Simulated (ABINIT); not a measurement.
Hf2S:

```
CELL_PARAMETERS angstrom
3.72491 0.00000 0.00000
0.00000 3.72491 0.00000
0.00000 0.00000 5.25705
ATOMIC_POSITIONS crystal
Hf 0.50000 0.50000 0.00000
Hf 0.50000 0.50000 0.50000
S 0.00000 0.00000 0.50000
```

The cell was built by a generator and needn't be a form met in nature.

Base run:

- Program: ABINIT 10.8.3 (patched build)
- Functional: RPBE
- Potentials or basis: PseudoDojo NC SR PBE v0.4.1 standard
- Cutoff: 707 eV
- k mesh: 5 × 5 × 4
- Occupations: fermi-dirac, width 0.05 eV
- Spin: no spin polarisation

Its results: band gap on the k mesh none (metal or under the smearing width); pressure -1.5 GPa.

**Question.** The run is repeated on the same cell with these changes: functional from RPBE to PW91; potentials or basis from PseudoDojo NC SR PBE v0.4.1 standard to PseudoDojo NC SR PBE v0.5 standard; cutoff from 707 eV to 789 eV. What comes out?

**Answer.** Band gap on the k mesh none (metal or under the smearing width); pressure -3.4 GPa.

Caveats: the potentials were made for another functional, which shifts forces and pressure; this build's PW91 may differ from other programs' (some runs).

Wall-clock times with 3 atoms in the input: RPBE single point, 45 s; PW91 single point, 54 s. They ran on one thread of Arm Neoverse V1. Launch command: `abinit run.abi > log 2>&1`. The times give a sense of scale, and aren't a controlled comparison. The hosts were shared with other jobs, which can slow a run.
